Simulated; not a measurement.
Antifluorite Li₂Se, relaxed with r2SCAN. It is cubic, Fm-3m (No. 225); a = 5.987 Å in the conventional setting, 17.88 Å³ an atom. Around Se lie 8 Li at 2.59 Å; around Li lie 4 Se at 2.59 Å.

The axes x, y and z are those of this cell:
```
CELL_PARAMETERS angstrom
0.00000 2.99352 2.99352
2.99352 0.00000 2.99352
2.99352 2.99352 0.00000
ATOMIC_POSITIONS crystal
Se 0.00000 0.00000 0.00000
Li 0.25000 0.25000 0.25000
Li 0.75000 0.75000 0.75000
```

Unstrained: The PBE gap is indirect, 2.974 eV (Γ to X), below the direct gap of 3.418 eV at Γ. The r2SCAN gap is indirect, 3.478 eV (Γ to X), below the direct gap of 4.096 eV at Γ. With HSE06 the valence top lies at Γ and the conduction bottom at X, 3.816 eV higher; the smallest vertical gap, at Γ, is 4.382 eV. Meshes: PBE 8×8×8, r2SCAN 8×8×8, HSE06 6×6×6. Strains are changes of length per length, and xy shears are angles. After each strain the atoms were relaxed again with r2SCAN within the symmetry that the strain leaves, so tilts or polar shifts that break it weren't tested; points keep the names that they have in the unstrained zone. Calculated for a static, non-magnetic cell.

Q: One strain changed the r2SCAN stress by xx +1.58, yy +1.58, zz +1.58, xy +0.85, xz +0.85, yz +0.85 GPa (compression positive) and the gap by -0.165 eV (PBE), -0.168 eV (r2SCAN), -0.166 eV (HSE06). Which kind of strain was it, and roughly how large?

A: Uniaxial -4.0 % along [111], other directions held. The pattern of the stress gives the kind; the size needs the stiffness, so it is an estimate.

Q: Apply epitaxial +2.5 % in the xy plane, free normal strain -1.24 %. How far does the gap move, against the unstrained cell?

A: PBE: the gap goes from 2.974 to 2.841 eV (-0.133 eV); with r2SCAN the top three valence levels at Γ, degenerate before, become 1+2 from the top over 114 meV. r2SCAN: the gap goes from 3.478 to 3.338 eV (-0.140 eV). HSE06: the gap goes from 3.816 to 3.678 eV (-0.138 eV). The r2SCAN energy rises by 5.5 meV an atom.

Q: One strain changed the r2SCAN stress by xx +0.59, yy +0.59, zz +0.59, xy -0.28, xz -0.28, yz -0.28 GPa (compression positive) and the gap by -0.035 eV (PBE), -0.035 eV (r2SCAN), -0.035 eV (HSE06). Which kind of strain was it, and roughly how large?

A: Epitaxial -1.0 % in the plane normal to [111], free normal strain +0.38 %. The pattern of the stress gives the kind; the size needs the stiffness, so it is an estimate.

Q: Apply xy shear, engineering strain (angle) -2.5 %. How far does the gap move, against the unstrained cell?

A: PBE: the gap goes from 2.974 to 2.920 eV (-0.054 eV); with r2SCAN the top three valence levels at Γ, degenerate before, become 1+1+1 from the top over 102 meV. r2SCAN: the gap goes from 3.478 to 3.421 eV (-0.057 eV). HSE06: the gap goes from 3.816 to 3.761 eV (-0.055 eV). The r2SCAN energy rises by 1.0 meV an atom.

Q: One strain changed the r2SCAN stress by xx +3.09, yy +3.09, zz +3.09 GPa (compression positive) and the gap by -0.070 eV (PBE), -0.065 eV (r2SCAN), -0.068 eV (HSE06). Which kind of strain was it, and roughly how large?

A: Isotropic -2.5 % on every length. The pattern of the stress gives the kind; the size needs the stiffness, so it is an estimate.

Spin-orbit coupling is left out.

The meshes of the hybrids are coarse, so their gaps aren't converged to the digits shown.

The splittings at Γ are without spin-orbit coupling, which regroups them where it is of like size or larger.

Wall-clock times with 3 atoms in the input: PBE single point (6 runs), 4.5 to 7.6 s each; r2SCAN single point (6 runs), 8.5 to 16 s each; HSE06 single point (6 runs), 4.4 to 6.3 min each. They ran on 2 threads (processor not recorded). The times give a sense of scale, and aren't a controlled comparison. The program was a development build.
